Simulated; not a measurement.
Theory: DFT PBE, scalar-relativistic, plane waves, PAW. All cells share a 420 eV cutoff and Γ-centred k meshes spaced about 0.3 Å⁻¹ or finer (0.25 for metals, 2π included). No spin polarisation.

All energies are static (0 K, no zero-point motion).

Two forms of Be₃Te₂O were relaxed alike.

A.

Space group Cmc2_1 (No. 36). a = 10.929 Å, b = 6.087 Å, c = 5.812 Å, α = 90.00°, β = 90.00°, γ = 90.00°
```csv
atom,site,symmetry,x,y,z
Be,8b,1,0.6239,0.7795,0.4227
Be,4a,m..,0.0000,0.9068,0.3137
Te,8b,1,0.8418,0.6761,0.5069
O,4a,m..,0.0000,0.1390,0.4971
```

B.

Space group Imm2 (No. 44). a = 3.722 Å, b = 10.990 Å, c = 4.862 Å, α = 90.00°, β = 90.00°, γ = 90.00°
| atom | site | symmetry | x | y | z |
| --- | --- | --- | --- | --- | --- |
| Be | 4d | m.. | 0.0000 | 0.1229 | 0.8124 |
| Be | 2b | mm2 | 0.5000 | 0.0000 | 0.1588 |
| Te | 4d | m.. | 0.5000 | 0.1614 | 0.5029 |
| O | 2a | mm2 | 0.0000 | 0.0000 | 0.9906 |

Task: Which is lower in energy, and by how much?

Result: A is lower, by 60 meV/atom. A has space group Cmc2_1 (No. 36), 16.1 Å³/atom and a gap of 1.47 eV on its mesh; B has space group Imm2 (No. 44), 16.6 Å³/atom and a gap of 0.40 eV. Counting O or Te atoms around Be (for each partner element, those within 1.25 times its shortest distance or 1.15 times the sum of covalent radii, where it is the nearest in units of that sum or under 1.3; a plus sign parts groups by distance over the sum of covalent radii; a slash parts the counts of unlike sites), A has Be 4 and B has Be 2+2/4. In A, Be on a site of symmetry 1 is surrounded by 1 O at 1.66 Å and 3 Te at 2.46–2.51 Å; Te has 4 Be at 2.46–2.51 Å; O has 2 Be at 1.66 Å and 2 Be at 1.77–1.86 Å; 1 more site not described. In B, Be on a site of symmetry m has 1 O at 1.60 Å and 3 Te at 2.43–2.54 Å; Te is surrounded by 4 Be at 2.43–2.54 Å; around O lie 2 Be at 1.60 Å and 2 Be at 2.03 Å; 1 more site not described. Both come from trial cells of a structure search, whose lowest cell (Cm, 18.6 Å³/atom) lies 94 meV/atom below the lower of the two.

Spin–orbit coupling, which can matter for Te, is left out. Kohn–Sham gaps at this level usually fall short of measured ones. The missing spin–orbit coupling can work the other way here. With atoms moved at random, A (by 87 meV/atom) and B (by 155 meV/atom) fell into a lower structure. Some candidate types were left out of the draw beforehand, so a known form may be missing.

Timing: 3 of the runs behind this (PBE cell relaxation; inputs of 6 to 12 atoms) needed 3.7 to 16 min of wall time each, on one thread of Intel Xeon at 2.5 GHz (Skylake/Cascade Lake). Launch command: `dft run input.yaml --threads 1 --pin off --max-ram 2560MiB --backend cpu --events-out ev --progress --plain --runs-dir out`. The hosts were shared, and the program was a development build.
